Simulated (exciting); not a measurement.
# SnS (Pm-3m) in exciting: single point with PBEsol

Aim: the single point of SnS with PBEsol.

Program: exciting sodium. These are calculated values, not measurements. Logs are shortened: lines on timing, memory, paths and dates and some standing lists are left out, and cuts for length are marked.

## (1) The structure

It takes space group Pm-3m (No. 221, cubic). Conventional cell: a = 3.663 Å, b = 3.663 Å, c = 3.663 Å, α = 90.00°, β = 90.00°, γ = 90.00°. Sn (site symmetry m-3m) is surrounded by 8 S at 3.17 Å. S (site symmetry m-3m) is surrounded by 8 Sn at 3.17 Å.

The cell was built by a generator and needn't be a form met in nature.

## (2) Single point, PBEsol

Contents of input.xml:

```xml
<input>
  <title>SnS</title>
  <structure speciespath="./" tshift="false">
    <crystal scale="1">
      <basevect>6.922399783145 0.000000000000 0.000000000000</basevect>
      <basevect>0.000000000000 6.922399783145 0.000000000000</basevect>
      <basevect>0.000000000000 0.000000000000 6.922399783145</basevect>
    </crystal>
    <species speciesfile="Sn.xml" rmt="2.3">
      <atom coord="0.000000000000 0.000000000000 0.000000000000"/>
    </species>
    <species speciesfile="S.xml" rmt="1.9">
      <atom coord="0.500000000000 0.500000000000 0.500000000000"/>
    </species>
  </structure>
  <groundstate do="fromscratch" ngridk="5 5 5" rgkmax="6.5" gmaxvr="14" lmaxapw="10" lmaxmat="10" lmaxvr="8" xctype="GGA_PBE_SOL" stype="Gaussian" swidth="0.00099223" nempty="10" ValenceRelativity="iora*" epsengy="1e-05" epspot="1e-05" maxscl="60" tforce="true" outputlevel="normal"/>
</input>
```

Potentials or basis: all-electron LAPW+lo, shipped species files, valence relativity iora*.

Run with:

```sh
OMP_NUM_THREADS=1 exciting_smp
```

INFO.OUT:

```text
================================================================================
EXCITING SODIUM started
[... 10 lines left out ...]

 Lattice vectors (cartesian) :
      6.9223997831      0.0000000000      0.0000000000
      0.0000000000      6.9223997831      0.0000000000
      0.0000000000      0.0000000000      6.9223997831

 Reciprocal lattice vectors (cartesian) :
      0.9076599884      0.0000000000      0.0000000000
      0.0000000000      0.9076599884      0.0000000000
      0.0000000000      0.0000000000      0.9076599884

 Unit cell volume                           :     331.7187584966
 Brillouin zone volume                      :       0.7477726450

 Species :    1 (Sn)
     parameters loaded from                 :    Sn.xml
     name                                   :    tin
     nuclear charge                         :     -50.00000000
     electronic charge                      :      50.00000000
     atomic mass                            :  216395.09200000
     muffin-tin radius                      :       2.30000000
     # of radial points in muffin-tin       :     400

     atomic positions (lattice) :
       1 :   0.00000000  0.00000000  0.00000000

 Species :    2 (S)
     parameters loaded from                 :    S.xml
     name                                   :    sulphur
     nuclear charge                         :     -16.00000000
     electronic charge                      :      16.00000000
     atomic mass                            :   58452.74216000
     muffin-tin radius                      :       1.90000000
     # of radial points in muffin-tin       :     300

     atomic positions (lattice) :
       1 :   0.50000000  0.50000000  0.50000000

 Total number of atoms per unit cell        :       2

 Spin treatment                             :    spin-unpolarised

 Number of Bravais lattice symmetries       :      48
 Number of crystal symmetries               :      48

 k-point grid                               :       5    5    5
 Total number of k-points                   :      10
 k-point set is reduced with crystal symmetries

 R^MT_min * |G+k|_max (rgkmax)              :       6.50000000
 Species with R^MT_min                      :       2 (S)
 Maximum |G+k| for APW functions            :       3.42105263
 Maximum |G| for potential and density      :      14.00000000

 G-vector grid sizes                        :      32    32    32
 Total number of G-vectors                  :   15419

 Maximum angular momentum used for
     APW functions                          :      10
     computing H and O matrix elements      :      10
     potential and density                  :       8
     inner part of muffin-tin               :       2

 Total nuclear charge                       :     -66.00000000
 Total electronic charge                    :      66.00000000
 Total core charge                          :      40.00000000
 Total valence charge                       :      26.00000000

 Number of empty states                     :      10
 Total number of valence states             :      24

 Maximum Hamiltonian size                   :     272
 Maximum number of plane-waves              :     251
 Total number of local-orbitals             :      21

 Exchange-correlation type                  :      22
     PBEsol, Phys. Rev. Lett. 100, 136406 (2008)
     Generalised gradient approximation (GGA)

 Smearing scheme                            :    Gaussian
 Smearing width                             :       0.00099223

 Using multisecant Broyden potential mixing
[... 16 lines left out ...]
+ SCF iteration number :    1                                                  +
++++++++++++++++++++++++++++++++++++++++++++++++++++++++++++++++++++++++++++++++
 Total energy                               :     -6570.26162513
 _______________________________________________________________
 Fermi energy                               :         0.19182889
 Kinetic energy                             :      6905.96067319
 Coulomb energy                             :    -13288.68021629
 Exchange energy                            :      -183.77240222
 Correlation energy                         :        -3.76967982

 DOS at Fermi energy (states/Ha/cell)       :         0.00000000

 Electron charges :
     core                                   :        40.00000000
     core leakage                           :         0.00091158
     valence                                :        26.00000000
     interstitial                           :         5.17202760
     charge in muffin-tin spheres :
                  atom     1    Sn          :        47.05700680
                  atom     2     S          :        13.77096560
     total charge in muffin-tins            :        60.82797240
     total charge                           :        66.00000000

 Estimated fundamental gap                  :         0.02838777
        valence-band maximum at    7      0.2000  0.2000  0.2000
     conduction-band minimum at   10      0.4000  0.4000  0.4000

++++++++++++++++++++++++++++++++++++++++++++++++++++++++++++++++++++++++++++++++
+ SCF iteration number :    2                                                  +
++++++++++++++++++++++++++++++++++++++++++++++++++++++++++++++++++++++++++++++++
 Total energy                               :     -6573.13895159
 _______________________________________________________________
 Fermi energy                               :         0.19707651
 Kinetic energy                             :      6903.37894190
 Coulomb energy                             :    -13289.01628197
 Exchange energy                            :      -183.72918884
 Correlation energy                         :        -3.77242268

 DOS at Fermi energy (states/Ha/cell)       :         0.05405231

 Electron charges :
     core                                   :        40.00000000
     core leakage                           :         0.00091605
     valence                                :        26.00000000
     interstitial                           :         5.29727332
     charge in muffin-tin spheres :
                  atom     1    Sn          :        47.16814730
                  atom     2     S          :        13.53457938
     total charge in muffin-tins            :        60.70272668
     total charge                           :        66.00000000
[... 46 lines left out ...]
 DOS at Fermi energy (states/Ha/cell)       :         0.00000000

 Electron charges :
     core                                   :        40.00000000
     core leakage                           :         0.00089046
     valence                                :        26.00000000
     interstitial                           :         5.10688451
     charge in muffin-tin spheres :
                  atom     1    Sn          :        47.09091648
                  atom     2     S          :        13.80219901
     total charge in muffin-tins            :        60.89311549
     total charge                           :        66.00000000

 Estimated fundamental gap                  :         0.03013562
        valence-band maximum at    7      0.2000  0.2000  0.2000
     conduction-band minimum at   10      0.4000  0.4000  0.4000

 RMS change in effective potential (target) :  0.732720E-01  ( 0.100000E-04)
 Absolute change in total energy   (target) :   1.86779      ( 0.100000E-04)
 Charge distance                   (target) :  0.143856E-01  ( 0.100000E-04)
 Abs. change in max-nonIBS-force   (target) :   0.00000      ( 0.500000E-04)

++++++++++++++++++++++++++++++++++++++++++++++++++++++++++++++++++++++++++++++++
+ SCF iteration number :    5                                                  +
++++++++++++++++++++++++++++++++++++++++++++++++++++++++++++++++++++++++++++++++
 Total energy                               :     -6572.89923989
 _______________________________________________________________
 Fermi energy                               :         0.19068146
 Kinetic energy                             :      6902.71808897
 Coulomb energy                             :    -13288.15835369
 Exchange energy                            :      -183.68641465
 Correlation energy                         :        -3.77256052

 DOS at Fermi energy (states/Ha/cell)       :       129.87716650
[... 320 lines left out ...]
 Electron charges :
     core                                   :        40.00000000
     core leakage                           :         0.00090579
     valence                                :        26.00000000
     interstitial                           :         5.33397881
     charge in muffin-tin spheres :
                  atom     1    Sn          :        47.22625789
                  atom     2     S          :        13.43976329
     total charge in muffin-tins            :        60.66602119
     total charge                           :        66.00000000

 RMS change in effective potential (target) :  0.983847E-08  ( 0.100000E-04)
 Absolute change in total energy   (target) :  0.128480E-05  ( 0.100000E-04)
 Charge distance                   (target) :  0.338721E-08  ( 0.100000E-04)
 Abs. change in max-nonIBS-force   (target) :   0.00000      ( 0.500000E-04)

++++++++++++++++++++++++++++++++++++++++++++++++++++++++++++++++++++++++++++++++
| Convergency criteria checked for the last 2 iterations                       +
| Convergence targets achieved. Performing final SCF iteration                 +
++++++++++++++++++++++++++++++++++++++++++++++++++++++++++++++++++++++++++++++++
 Total energy                               :     -6574.91855742
 _______________________________________________________________
 Fermi energy                               :         0.19063501
 Kinetic energy                             :      6901.56072141
 Coulomb energy                             :    -13288.99618349
 Exchange energy                            :      -183.70946738
 Correlation energy                         :        -3.77362796

 DOS at Fermi energy (states/Ha/cell)       :       191.46402105

 Electron charges :
     core                                   :        40.00000000
     core leakage                           :         0.00090579
     valence                                :        26.00000000
     interstitial                           :         5.33397883
     charge in muffin-tin spheres :
                  atom     1    Sn          :        47.22625790
                  atom     2     S          :        13.43976327
     total charge in muffin-tins            :        60.66602117
     total charge                           :        66.00000000

++++++++++++++++++++++++++++++++++++++++++++++++++++++++++++++++++++++++++++++++
+ Self-consistent loop stopped                                                 +
++++++++++++++++++++++++++++++++++++++++++++++++++++++++++++++++++++++++++++++++
 STATE.OUT is written

--------------------------------------------------------------------------------
- Writing atomic positions and forces                                          -
--------------------------------------------------------------------------------

 Atomic positions (lattice) :
 atom     1  Sn  :     0.00000000    0.00000000    0.00000000
 atom     2   S  :     0.50000000    0.50000000    0.50000000

 Total atomic forces including IBS (cartesian) :
 atom     1  Sn  :     0.00000000    0.00000000   -0.00000000
 atom     2   S  :     0.00000000    0.00000000    0.00000000

 Atomic force components including IBS (cartesian) :
 atom     1  Sn  :     0.00000000    0.00000000    0.00000000   HF force
                 :     0.00000000    0.00000000   -0.00000000   core correction
                 :     0.00000000    0.00000000    0.00000000   IBS correction
 atom     2   S  :    -0.00000000    0.00000000    0.00000000   HF force
                 :    -0.00000000    0.00000000    0.00000000   core correction
                 :    -0.00000000    0.00000000    0.00000000   IBS correction

********************************************************************************
[... 7 lines left out ...]
| EXCITING SODIUM stopped                                                      =
================================================================================
```

It took 27 s on 1 thread of Arm Neoverse V2, shared host; peak memory 0.14 GiB.

Results:

```yaml
Free_energy: -178912.6510 eV
Band_gap_on_the_k_mesh: none (metal or under the smearing width)
All_electrons_inside_the_program's_atomic_spheres: Sn 47.23; S 13.44 (radii Sn 2.3, S 1.9 bohr)
```

Caveat: rgkmax is low for these elements, so energy differences scatter by about 1 meV per atom; the log's total energy holds no entropy term; the free energy is that total less TS from the occupations.
